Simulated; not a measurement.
# LuPO4: 175Lu NMR of the central transition

Cell: a structure deposited in the COD (listed for 673 K), ions relaxed with PBE at fixed cell.

Space group I4_1/amd:1 (No. 141); a = 6.8050, c = 5.9725 Å.

```
site  Wyckoff  site symmetry       x       y       z
  Lu       4a           -4m2  0.0000  0.5000  0.2500
   P       4b           -4m2  0.0000  0.0000  0.5000
   O      16h            .m.  0.0000  0.1773  0.3371
```

One atom of each set is listed; the run and its k-mesh use a cell of 12 atoms with edges of 5.66, 5.66, 5.66 Å.

Level of theory: DFT, r2SCAN, plane waves and PAW, scalar-relativistic, 500 eV cutoff, Γ-centred 5×5×5 k-points, Fermi–Dirac smearing 0.02 eV.

175Lu has I = 7/2 and Q = 3490 mb (Pyykkö 2018); at 35.2 T its Larmor frequency is ν₀ = 171.1 MHz (from the bare nuclear moment; shielding lowers the observed one by a per cent or two). Only the quadrupole interaction is simulated: positions count from each site's isotropic chemical shift, and shift anisotropy, dipolar and J coupling are left out.

Task: Give C_Q, η, the quadrupolar product P_Q = |C_Q|(1 + η²/3)^½, the second-order isotropic shift and the breadth of the pattern (static powder) for each Lu site.

Result: 

| site | first shell | C_Q (MHz) | η | P_Q (MHz) | δ_QIS (ppm) | breadth (kHz) |
| --- | --- | --- | --- | --- | --- | --- |
| Lu | 8 O at 2.26–2.35 Å | -225 | 0.00 | 225 | -4406 | 3927 |

δ_QIS = −(ν_Q²/30ν₀²)[I(I+1) − 3/4](1 + η²/3) × 10⁶ ppm with ν_Q = 3|C_Q|/[2I(2I−1)]; it falls as 1/B₀² in ppm, and the breadth as 1/B₀ in kHz.

An axis of threefold or higher order runs through Lu, so V_zz lies along it and η is zero.

The largest force is 0.5 eV/Å, so the atoms aren't at the calculated equilibrium and relaxing them would move these values. Without spin–orbit coupling the gradients at and beside Lu can be off by some per cent, at some sites by more.

The run took 37 s of wall time (37 s of CPU time) and 0.88 GiB at its peak, on 1 thread of Arm Neoverse V1 (aarch64; 8 cores open to the job, memory cap 2.5 GiB, no GPU), a shared host with a load of 0.6 a core.
